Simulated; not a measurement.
**Relaxing Na3Cl**

Computed with DFT PBE, scalar-relativistic, plane waves, PAW. Cutoff 420 eV, Γ-centred k mesh, Gaussian smearing, no spin polarisation in the final step.

The start puts Na3Cl on the Cu3Au (L1_2) structure type (Pm-3m, No. 221), with Cl in place of Au, Na in place of Cu, at a guessed volume.

```yaml
crystal:
  lattice:
    - [4.85046, 0.00000, 0.00000]
    - [0.00000, 4.85046, 0.00000]
    - [0.00000, 0.00000, 4.85046]
  atoms:
    - { symbol: Na, position: [0.00000, 0.50000, 0.50000] }
    - { symbol: Na, position: [0.50000, 0.00000, 0.50000] }
    - { symbol: Na, position: [0.50000, 0.50000, 0.00000] }
    - { symbol: Cl, position: [0.00000, 0.00000, 0.00000] }
```

Cell and atoms relax at zero pressure; the relaxation can't lower the symmetry of the start.

The zero of energy is the elements' standard structures at the same level (Cl₂ as a molecule); no fitted shifts are applied.

Q: Describe the relaxed structure.

A: It keeps Pm-3m (No. 221). The result has the Cu3Au (L1_2) structure. Conventional cell: a = 4.874 Å. Na has 4 Cl at 3.45 Å and 8 Na at 3.45 Å; Cl is coordinated by 12 Na at 3.45 Å.

```
Na Cl
1.0
     4.87411    0.00000    0.00000
     0.00000    4.87411    0.00000
     0.00000    0.00000    4.87411
Na Cl
3 1
Cartesian
  0.0000 2.4371 2.4371
  2.4371 0.0000 2.4371
  2.4371 2.4371 0.0000
  0.0000 0.0000 0.0000
```

Q: What are its volume, energy, density and gap?

A: The volume per atom is 28.95 Å³, the density is 1.50 g/cm³ and the energy over the elements is -0.66 eV/atom. The gap on the 10×10×10 mesh is 0 eV (a metal).

The final run used a 10×10×10 mesh on its 4-atom cell and 0.10 eV smearing. For metals, differences of a few meV/atom aren't resolved. A structure relaxed within its symmetry needn't be a true minimum.

Cost: 2 runs of about 0.41 core-minutes in all, on Intel Xeon Platinum 8488C (Sapphire Rapids) (shared hosts).